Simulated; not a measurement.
The calculation used an electronic-structure code, DFT PBE, scalar-relativistic, plane waves, PAW. All cells share a 420 eV cutoff and Γ-centred k meshes spaced at most about 0.3 Å⁻¹ (about 0.25 or finer for metals, 2π included). No spin polarisation.

Each guess is relaxed in cell and atoms at zero pressure, on a coarse mesh first where it starts far from rest and then on a converged one. The steps can't lower the symmetry of the start, but it can rise. Energies are static (0 K, no zero-point motion).

Two unrelaxed guesses for ZrMo2C2:

Guess 1.

```xyz
5
Lattice="-2.7136 2.7136 3.2391 2.7136 -2.7136 3.2391 2.7136 2.7136 -3.2391" Properties=species:S:1:pos:R:3 pbc="T T T"
Zr    0.0000    0.0000    0.0000
Mo    0.0000    2.7136    0.0000
Mo    2.7136    0.0000    0.0000
C     0.0000    2.7136    1.6196
C     2.7136    0.0000    1.6196
```

Guess 2.

```xyz
5
Lattice="4.3474 0.0000 0.0000 -2.1737 3.7649 0.0000 0.0000 0.0000 5.7041" Properties=species:S:1:pos:R:3 pbc="T T T"
Zr    0.0000    0.0000    0.0000
Mo    0.0000    2.5100    2.8521
Mo    2.1737    1.2550    2.8521
C     0.0000    0.0000    4.0735
C     0.0000    0.0000    1.6306
```

Question: Where do they end, and which end is lower?

Answer: Guess 2 ends lower, by 1.08 eV/atom. Guess 1: I4/mmm at 19.1 Å³/atom → I4/mmm at 20.4 Å³/atom; Guess 2: P6/mmm at 18.7 Å³/atom → P6/mmm at 17.0 Å³/atom. Counting C atoms around Mo and Zr (those within 1.25 times the shortest such distance or 1.15 times the sum of covalent radii, 1.27 where that leaves under three; the shortest distance is added where it exceeds 1.18 times the sum of covalent radii), the end of guess 1 has Zr 8 from 3.2 Å, Mo 2 and the end of guess 2 has Zr 2, Mo 6. The end of guess 2 holds C–C pairs (shortest 1.35 Å); in the end of guess 1 the shortest C–C distance is 3.59 Å. End of guess 1. Conventional cell: a = 5.083 Å, c = 7.904 Å. Zr is surrounded by 4 Mo at 2.54 Å and 8 C at 3.22 Å; Mo has 2 C at 1.98 Å and 2 Zr at 2.54 Å; C has 2 Mo at 1.98 Å and 4 Zr at 3.22 Å. End of guess 2. Conventional cell: a = 4.188 Å, c = 5.590 Å. Zr is surrounded by 2 C at 2.12 Å; around Mo lie 3 Mo at 2.42 Å and 6 C at 2.51 Å; C has 1 C at 1.35 Å, 1 Zr at 2.12 Å and 6 Mo at 2.51 Å.

Ends held by symmetry can be saddle points. Neither end is the lowest form computed: that has space group P4/nmm (No. 129) and lies 0.80 eV/atom below the better end. Even the lowest of the cells shown lies +0.90 eV/atom against the elements. Some candidate types were left out of the draw beforehand, so a known form may be missing.
